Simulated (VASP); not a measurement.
**Mg2Ge in VASP: how settings move the PBE single point**

The PBE single point of Mg2Ge in the antifluorite structure, under +4.0 % equal strain in all directions is repeated with altered inputs. Which of them can be trusted?

Code: VASP 6.6.1. PAW datasets, plane waves. (Simulation; spin polarisation is off.)

## (1) The system as given

The cell comes from an earlier relaxation with r2SCAN in another program.

The symmetry is Fm-3m (No. 225, cubic); a = 6.621 Å in the conventional setting, 24.19 Å³ an atom. Near Ge stand 8 Mg at 2.87 Å; near Mg stand 4 Ge at 2.87 Å.

Structure file:

```
CELL_PARAMETERS angstrom
0.00000 3.31043 3.31043
3.31043 0.00000 3.31043
3.31043 3.31043 0.00000
ATOMIC_POSITIONS crystal
Ge 0.00000 0.00000 0.00000
Mg 0.25000 0.25000 0.25000
Mg 0.75000 0.75000 0.75000
```

## (2) Reference

The input, INCAR:

```
ENCUT = 520.000000
SIGMA = 0.020000
EDIFF = 1.00e-07
GGA = PE
PREC = Accurate
IBRION = -1
ISIF = 2
ISMEAR = -1
NBANDS = 16
NELM = 120
NSW = 0
LASPH = .TRUE.
LCHARG = .FALSE.
LWAVE = .FALSE.
LREAL = .FALSE.
```

The input, KPOINTS:

```
KPOINTS created by Atomic Simulation Environment
0
Gamma
8 8 8
0 0 0
```

The input, POSCAR:

```
Ge Mg
 1.0000000000000000
     0.0000000000000000    3.3104252870000002    3.3104252870000002
     3.3104252870000002    0.0000000000000000    3.3104252870000002
     3.3104252870000002    3.3104252870000002    0.0000000000000000
 Ge  Mg
   1   2
Cartesian
  0.0000000000000000  0.0000000000000000  0.0000000000000000
  1.6552126435000001  1.6552126435000001  1.6552126435000001
  4.9656379304999998  4.9656379304999998  4.9656379304999998
```

A file KPOINTS_OPT adds named points for the levels; it doesn't enter the self-consistent loop.

Potentials: the recommended PBE PAW datasets, 18 valence electrons.

Launch:

```console
$ mpirun -np 1 vasp_std
```

The closing lines of the self-consistent loop in OSZICAR:

```text
DAV:  11    -0.827162486736E+01   -0.15865E-04   -0.33390E-05   976   0.482E-02    0.556E-03
DAV:  12    -0.827162448772E+01    0.37964E-06   -0.33244E-06  1240   0.228E-02    0.202E-03
DAV:  13    -0.827162445182E+01    0.35900E-07   -0.49175E-07   992   0.342E-03
   1 F= -.82716245E+01 E0= -.82716198E+01  d E =-.926016E-05
```

Wall time 30 s (1 MPI rank of Intel Xeon Platinum 8488C, shared host); peak memory 0.22 GiB.

It gives: energy (σ→0) -8.2716 eV, pressure -3.91 GPa, gap on the mesh 0.23 eV.

## (3) Try 1

The input, INCAR:

```
ENCUT = 520.000000
EDIFF = 1.00e-07
PREC = Accurate
IBRION = -1
ISIF = 2
NBANDS = 16
NELM = 120
NSW = 0
LASPH = .TRUE.
LCHARG = .FALSE.
LWAVE = .FALSE.
LREAL = .FALSE.
METAGGA = MS2
ISMEAR = -4
SIGMA = 0.5
```

KPOINTS is that of step 2.

POSCAR is that of step 2.

Launch:

```console
$ mpirun -np 1 vasp_std
```

Standard output, without the iteration lines:

```text
POSCAR found type information on POSCAR GeMg
 POSCAR found :  2 types and       3 ions
 -----------------------------------------------------------------------------
|                                                                             |
|                                                                             |
|     You enforced a specific xc type in the INCAR file but a different       |
|     I HOPE YOU KNOW WHAT YOU ARE DOING!                                     |
|                                                                             |
 -----------------------------------------------------------------------------

 LDA part: xc-table for (None), standard interpolation
 POSCAR, INCAR and KPOINTS ok, starting setup
 FFT: planning ... GRIDC
 FFT: planning ... GRID_SOFT
 FFT: planning ... GRID
 WAVECAR not read
 entering main loop
```

OSZICAR:

```text
N       E                     dE             d eps       ncg     rms          rms(c)
DAV:   1     0.655770878116E+02    0.65577E+02   -0.81416E+03   992   0.168E+03
DAV:   2    -0.136421424398E+02   -0.79219E+02   -0.76692E+02  1008   0.384E+02
DAV:   3    -0.242755761696E+02   -0.10633E+02   -0.10598E+02  1192   0.881E+01
DAV:   4    -0.245936991022E+02   -0.31812E+00   -0.31807E+00  1104   0.155E+01
DAV:   5    -0.246005299737E+02   -0.68309E-02   -0.68306E-02  1232   0.249E+00    0.379E+00
DAV:   6    -0.165615387986E+02    0.80390E+01   -0.37074E+00   936   0.204E+01    0.149E+00
DAV:   7    -0.165262110126E+02    0.35328E-01   -0.39948E-01  1272   0.492E+00    0.583E-01
DAV:   8    -0.165467643485E+02   -0.20553E-01   -0.48724E-02   992   0.209E+00    0.487E-01
DAV:   9    -0.165578765283E+02   -0.11112E-01   -0.36074E-02   968   0.194E+00    0.191E-01
DAV:  10    -0.165571769645E+02    0.69956E-03   -0.29693E-03  1216   0.348E-01    0.856E-02
DAV:  11    -0.165571840892E+02   -0.71248E-05   -0.92409E-04  1008   0.422E-01    0.246E-02
DAV:  12    -0.165570922501E+02    0.91839E-04   -0.43530E-05  1104   0.861E-02    0.103E-02
DAV:  13    -0.165570937566E+02   -0.15064E-05   -0.23892E-05   984   0.475E-02    0.212E-03
DAV:  14    -0.165570977212E+02   -0.39646E-05   -0.84360E-07  1288   0.940E-03    0.108E-03
DAV:  15    -0.165570972597E+02    0.46156E-06   -0.53618E-07  1000   0.993E-03    0.229E-04
DAV:  16    -0.165570971256E+02    0.13409E-06   -0.12431E-08   632   0.114E-03    0.140E-04
DAV:  17    -0.165570974178E+02   -0.29222E-06   -0.46202E-09   568   0.958E-04    0.676E-05
DAV:  18    -0.165570974995E+02   -0.81741E-07   -0.24514E-09   544   0.715E-04
   1 F= -.16557097E+02 E0= -.16557097E+02  d E =0.000000E+00
```

OUTCAR, selected sections:

```text
k-points           NKPTS =     29   k-points in BZ     NKDIM =     29   number of bands    NBANDS=     16

   NELECT =      18.0000    total number of electrons

   dimension x,y,z NGX =    36 NGY =   36 NGZ =   36
   dimension x,y,z NGXF=    72 NGYF=   72 NGZF=   72

  energy-cutoff  :      520.00
  volume of cell :       72.56
      direct lattice vectors                 reciprocal lattice vectors
     0.000000000  3.310425287  3.310425287    -0.151037996  0.151037996  0.151037996
     3.310425287  0.000000000  3.310425287     0.151037996 -0.151037996  0.151037996
     3.310425287  3.310425287  0.000000000     0.151037996  0.151037996 -0.151037996

 k-points in reciprocal lattice and weights: KPOINTS created by Atomic Simulation Env
   0.00000000  0.00000000  0.00000000       0.002
   0.12500000  0.00000000  0.00000000       0.016
   0.25000000  0.00000000  0.00000000       0.016
   0.37500000  0.00000000  0.00000000       0.016
   0.50000000  0.00000000  0.00000000       0.008
   0.12500000  0.12500000  0.00000000       0.012
   0.25000000  0.12500000  0.00000000       0.047
   0.37500000  0.12500000  0.00000000       0.047
[... 21 more k-points ...]

 E-fermi :   2.7899

 k-point     1 :       0.0000    0.0000    0.0000
  band No.  band energies     occupation
      1     -21.0192      2.00000
      2     -21.0192      2.00000
      3     -21.0191      2.00000
      4     -21.0096      2.00000
      5     -21.0096      2.00000
      6      -6.6722      2.00000
      7       2.7651      2.00000
      8       2.7651      2.00000
      9       2.7655      2.00000
     10       3.5502      0.00000
     11       5.5520      0.00000
     12       5.5520      0.00000
     13       5.5521      0.00000
     14       8.3311      0.00000
     15       8.9523      0.00000
     16       8.9523      0.00000

 k-point     2 :       0.1250    0.0000    0.0000
  band No.  band energies     occupation
      1     -21.0192      2.00000
      2     -21.0191      2.00000
      3     -21.0190      2.00000
      4     -21.0096      2.00000
      5     -21.0096      2.00000
      6      -6.5550      2.00000
      7       1.4563      2.00000
      8       2.6177      2.00000
      9       2.6181      2.00000
     10       4.2184      0.00000
     11       5.8104      0.00000
     12       5.8104      0.00000
     13       5.8730      0.00000
     14       8.1085      0.00000
     15       8.1085      0.00000
     16       8.8750      0.00000

 k-point     3 :       0.2500    0.0000    0.0000
  band No.  band energies     occupation
      1     -21.0191      2.00000
      2     -21.0188      2.00000
      3     -21.0188      2.00000
      4     -21.0096      2.00000
      5     -21.0096      2.00000
      6      -6.2302      2.00000
      7      -0.0897      2.00000
      8       2.3444      2.00000
      9       2.3447      2.00000
     10       4.0018      0.00000
     11       6.0012      0.00000
     12       6.0013      0.00000
     13       7.2164      0.00000
     14       8.0252      0.00000
     15       8.0253      0.00000
     16       8.3889      0.00000

[... the tables of k-points 4 to 29 left out ...]

  Total       -2.3905207     -2.3905207     -2.3905207     -0.0000000      0.0000000     -0.0000000
  in kB      -52.7863610    -52.7863610    -52.7863610     -0.0000000      0.0000000     -0.0000000
  external PRESSURE =     -52.7863610 kB  Pullay stress =       0.0000000 kB

 POSITION                                       TOTAL-FORCE (eV/Angst)
 -----------------------------------------------------------------------------------
      0.00000      0.00000      0.00000         0.000000      0.000000     -0.000000
      1.65521      1.65521      1.65521        -0.000000     -0.000000     -0.000000
      4.96564      4.96564      4.96564         0.000000      0.000000      0.000000
 -----------------------------------------------------------------------------------
    total drift:                               -0.000000      0.000000      0.000000

  FREE ENERGIE OF THE ION-ELECTRON SYSTEM (eV)
  ---------------------------------------------------
  free  energy   TOTEN  =       -16.5570974995 eV

  energy  without entropy=      -16.5570974995  energy(sigma->0) =      -16.55709750
```

It took 91 s on 1 MPI rank of Intel Xeon Platinum 8488C, shared host; peak memory 0.22 GiB.

Changed: METAGGA = MS2, ISMEAR = -4, SIGMA = 0.5. The run ends normally. Its total energy is on another scale than the reference's; the pressure goes from -3.9 to -5.3 GPa, the gap on the mesh goes from 0.23 to 0.34 eV. The functional is now MS2, on datasets made with PBE.

## (4) Try 2

INCAR: that of step 2 with these lines changed.

```diff
@@ -15 +15,3 @@
 LREAL = .FALSE.
+IVDW = 11
+LMAXMIX = 6
```

KPOINTS is that of step 2.

POSCAR is that of step 2.

Launch:

```console
$ mpirun -np 1 vasp_std
```

Printed to the terminal (iteration lines stand in OSZICAR):

```text
POSCAR found type information on POSCAR GeMg
 POSCAR found :  2 types and       3 ions
 LDA part: xc-table for (Slater+PW92), standard interpolation
 POSCAR, INCAR and KPOINTS ok, starting setup
 FFT: planning ... GRIDC
 FFT: planning ... GRID_SOFT
 FFT: planning ... GRID
 WAVECAR not read
 entering main loop
```

OSZICAR:

```text
N       E                     dE             d eps       ncg     rms          rms(c)
DAV:   1     0.845950255360E+02    0.84595E+02   -0.86620E+03   992   0.179E+03
DAV:   2     0.267874162700E+01   -0.81916E+02   -0.78802E+02  1016   0.406E+02
DAV:   3    -0.840287838863E+01   -0.11082E+02   -0.11044E+02  1168   0.900E+01
DAV:   4    -0.875104094101E+01   -0.34816E+00   -0.34811E+00  1144   0.162E+01
DAV:   5    -0.875882508784E+01   -0.77841E-02   -0.77839E-02  1240   0.265E+00    0.308E+00
DAV:   6    -0.834480963931E+01    0.41402E+00   -0.49636E-01  1144   0.358E+00    0.156E+00
DAV:   7    -0.827084034415E+01    0.73969E-01   -0.24955E-01  1152   0.302E+00    0.551E-01
DAV:   8    -0.827189106154E+01   -0.10507E-02   -0.22162E-02  1192   0.211E+00    0.115E-01
DAV:   9    -0.827158895333E+01    0.30211E-03   -0.23450E-03  1208   0.775E-01    0.354E-02
DAV:  10    -0.827160898865E+01   -0.20035E-04   -0.11342E-04  1120   0.662E-02    0.115E-02
DAV:  11    -0.827162486718E+01   -0.15879E-04   -0.33370E-05   976   0.482E-02    0.556E-03
DAV:  12    -0.827162448842E+01    0.37877E-06   -0.33170E-06  1232   0.228E-02    0.201E-03
DAV:  13    -0.827162445179E+01    0.36629E-07   -0.49116E-07   992   0.342E-03
   1 F= -.88730423E+01 E0= -.88730377E+01  d E =-.926012E-05
```

OUTCAR, selected sections:

```text
k-points           NKPTS =     29   k-points in BZ     NKDIM =     29   number of bands    NBANDS=     16

   NELECT =      18.0000    total number of electrons

   dimension x,y,z NGX =    36 NGY =   36 NGZ =   36
   dimension x,y,z NGXF=    72 NGYF=   72 NGZF=   72

  energy-cutoff  :      520.00
  volume of cell :       72.56
      direct lattice vectors                 reciprocal lattice vectors
     0.000000000  3.310425287  3.310425287    -0.151037996  0.151037996  0.151037996
     3.310425287  0.000000000  3.310425287     0.151037996 -0.151037996  0.151037996
     3.310425287  3.310425287  0.000000000     0.151037996  0.151037996 -0.151037996

 k-points in reciprocal lattice and weights: KPOINTS created by Atomic Simulation Env
   0.00000000  0.00000000  0.00000000       0.002
   0.12500000  0.00000000  0.00000000       0.016
   0.25000000  0.00000000  0.00000000       0.016
   0.37500000  0.00000000  0.00000000       0.016
   0.50000000  0.00000000  0.00000000       0.008
   0.12500000  0.12500000  0.00000000       0.012
   0.25000000  0.12500000  0.00000000       0.047
   0.37500000  0.12500000  0.00000000       0.047
[... 21 more k-points ...]

 E-fermi :   3.0145

 k-point     1 :       0.0000    0.0000    0.0000
  band No.  band energies     occupation
      1     -20.8557      2.00000
      2     -20.8557      2.00000
      3     -20.8557      2.00000
      4     -20.8422      2.00000
      5     -20.8422      2.00000
      6      -6.4020      2.00000
      7       2.8971      1.99437
      8       2.8971      1.99437
      9       2.8971      1.99437
     10       3.3461      0.00000
     11       5.4983      0.00000
     12       5.4983      0.00000
     13       5.4983      0.00000
     14       8.0490      0.00000
     15       8.7950      0.00000
     16       8.7950      0.00000

 k-point     2 :       0.1250    0.0000    0.0000
  band No.  band energies     occupation
      1     -20.8557      2.00000
      2     -20.8556      2.00000
      3     -20.8556      2.00000
      4     -20.8422      2.00000
      5     -20.8422      2.00000
      6      -6.2882      2.00000
      7       1.5254      2.00000
      8       2.7483      2.00000
      9       2.7483      2.00000
     10       4.0789      0.00000
     11       5.7560      0.00000
     12       5.7560      0.00000
     13       5.7992      0.00000
     14       8.0023      0.00000
     15       8.0023      0.00000
     16       8.6780      0.00000

 k-point     3 :       0.2500    0.0000    0.0000
  band No.  band energies     occupation
      1     -20.8556      2.00000
      2     -20.8554      2.00000
      3     -20.8554      2.00000
      4     -20.8421      2.00000
      5     -20.8421      2.00000
      6      -5.9733      2.00000
      7       0.0205      2.00000
      8       2.4767      2.00000
      9       2.4767      2.00000
     10       3.8614      0.00000
     11       5.9456      0.00000
     12       5.9456      0.00000
     13       7.1321      0.00000
     14       7.9224      0.00000
     15       7.9224      0.00000
     16       8.2743      0.00000

[... the tables of k-points 4 to 29 left out ...]

  Total      -2.36642    -2.36642    -2.36642     0.00000     0.00000     0.00000
  in kB     -52.25424   -52.25424   -52.25424     0.00000     0.00000     0.00000
  external pressure =      -52.25 kB  Pullay stress =        0.00 kB

 POSITION                                       TOTAL-FORCE (eV/Angst)
 -----------------------------------------------------------------------------------
      0.00000      0.00000      0.00000        -0.000000      0.000000      0.000000
      1.65521      1.65521      1.65521        -0.000000     -0.000000     -0.000000
      4.96564      4.96564      4.96564         0.000000      0.000000      0.000000
 -----------------------------------------------------------------------------------
    total drift:                               -0.000000      0.000000      0.000000

  FREE ENERGIE OF THE ION-ELECTRON SYSTEM (eV)
  ---------------------------------------------------
  free  energy   TOTEN  =        -8.8730422923 eV

  energy  without entropy=       -8.8730330322  energy(sigma->0) =       -8.87303766
```

Wall time 28 s (1 MPI rank of Intel Xeon Platinum 8488C, shared host); peak memory 0.21 GiB.

Changed: IVDW = 11, LMAXMIX = 6. VASP runs to the end. Its total energy is on another scale than the reference's; the pressure goes from -3.9 to -5.2 GPa. The dispersion term adds attraction between the atoms and leaves the bands as they are.

(Part 1 of 2 ends here.)
